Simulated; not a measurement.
## Two states of SrRuO$_{4}$

```
Sr Ru O
1.0
     0.05633    3.80369   -0.08900
     3.85321    0.05633   -0.01381
     1.97747    2.07631   -6.04774
Sr Ru O
1 1 4
Direct
  0.63388 0.63899 0.71942
  0.99215 0.01137 0.00370
  0.48812 0.00325 0.98919
  0.98325 0.50493 0.00706
  0.16135 0.17046 0.66961
  0.82350 0.86057 0.33302
```

The numbers come from plane-wave PAW DFT: PBE, 420 eV, 5×5×3 Γ-centred k points, methfessel-paxton occupations (width 0.0421 eV). Nothing was relaxed.

State A: no moments (no spin polarisation). State B: Ru2 up, O6 up (collinear spin).

Which state is lower, and how do they differ?

State B is lower by 25.5 meV an atom at zero smearing.

| state | free energy (meV/atom) | largest moment in a small sphere (μB) | net moment (μB/cell) | gap on mesh (eV) | pressure (GPa) | largest force (eV/Å) |
| --- | --- | --- | --- | --- | --- | --- |
| A | 25.5 | 0.00 | 0.00 | metal | -0.3 | 3.64 |
| B | 0.0 | 0.58 | 1.28 | metal | 0.2 | 3.44 |

Origin: a cell with a point defect, so it need not be a known compound. Caveats: the k mesh is coarse if the cell is a metal; atoms or cell far from equilibrium; correlation that this level lacks may open a gap in such a compound.

Of two timed runs behind this (inputs of 6 atoms), the shorter needed 56 s of wall time and the longer 83 s, on one thread (processor not recorded). The program was a development build.
